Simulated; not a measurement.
Method: DFT PBE, scalar-relativistic, plane waves, PAW. Settings: cutoff 420 eV, Γ-centred meshes spaced at most about 0.3 Å⁻¹ (2π included), Gaussian smearing. No spin polarisation.

Energies over the elements count from the elements' standard structures at the same level (N₂ as a molecule), with no fitted energy shifts.

These are static total energies at zero pressure. Only the structures computed here compete, so a lower one can exist. Kohn–Sham gaps at this level usually fall short of measured ones.

A search for ScAlN2 gave 11 distinct relaxed structures. Coordination counts N atoms around Al and Sc (those within 1.25 times the shortest such distance or 1.15 times the sum of covalent radii, 1.27 where that leaves under three). Cells relaxed within their symmetry can be saddle points.

Question: What is the best candidate for ScAlN2?

Answer: The one with Sc and Al ordered on rock salt sites, space group R-3m (No. 166), reached from: Sc and Al ordered on rock salt sites. It has a = 3.055 Å, c = 14.808 Å, 10.0 Å³/atom, a gap of 0.80 eV on the mesh. Around Sc lie 6 N at 2.21 Å, 6 Al at 3.03 Å and 6 Sc at 3.06 Å; Al is surrounded by 6 N at 2.10 Å and 6 Sc at 3.03 Å; N has 3 Al at 2.10 Å and 3 Sc at 2.21 Å. Its energy over the elements is −1.463 eV/atom. Whether it is stable depends on the other phases of the system, which aren't compared here. An observed structure of this formula, if there is one, may be missing.

```
CELL_PARAMETERS angstrom
1.52766 0.88199 4.93611
-1.52766 0.88199 4.93611
0.00000 -1.76399 4.93611
ATOMIC_POSITIONS crystal
Sc 0.00000 0.00000 0.00000
Al 0.50000 0.50000 0.50000
N 0.24356 0.24356 0.24356
N 0.75644 0.75644 0.75644
```

Question: How much higher is the P3m1 structure with 12.5 Å³/atom and coordination Sc 4, Al 4 (reached from: Sc and Al ordered on wurtzite sites)?

Answer: 51 meV/atom. Its gap on the mesh is 3.16 eV.

Question: How much higher is the P-3m1 structure with 10.2 Å³/atom and coordination Sc 6, Al 6 (reached from: LiVS2 type (P-3m1))?

Answer: 205 meV/atom. Its gap on the mesh is 0.93 eV.
